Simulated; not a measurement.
The cell below belongs to a search over invented structures; it isn't taken from experiment.

Input and command of a plane-wave DFT calculation:

```yaml
crystal:
  lattice:
    - [-1.370044, 1.370044, 9.716474]
    - [1.370044, -1.370044, 9.716474]
    - [1.370044, 1.370044, -9.716474]
  atoms:
    - { symbol: Ni, position: [0.198616, 0.198616, 0.0], spin: 2.0 }
    - { symbol: Mo, position: [0.609223, 0.609223, 0.0], spin: -1.0 }
    - { symbol: Pd, position: [0.793095, 0.793095, 0.0] }
    - { symbol: Ir, position: [0.39944, 0.39944, 0.0], spin: -1.0 }
    - { symbol: W, position: [0.995647, 0.995647, 0.0] }
basis:
  ecutwfc: 420
kpoints:
  mp_grid: { grid: [16, 16, 16] }
hamiltonian:
  xc: pbe
scf:
  occupations: { method: gaussian, width: 0.1 }
output:
  forces: true
  stress: true
  eigenvalues: true
  populations: true
magnetization:
  spin_polarized: true
relax:
  adjacent_minimum: "off"
  f_tol: 0.01
  max_steps: 40
  cell: { stress_tol: 0.05 }
```

```bash
dft run input.yaml --threads 3 --pin off --max-ram 10752MiB --backend cpu --events-out ev --progress --plain --runs-dir out
```

Processor: Arm Neoverse V2, 3 threads, on a host shared with other jobs.

Problem. How long does it run, and how much memory does it take?

Solution. About 6.7 min, peak memory 1.8 GiB. It solves 51 bands at 349 k points (after reduction by symmetry) with about 1445 plane waves (on the last cell), in 29 SCF iterations over 2 ionic steps.
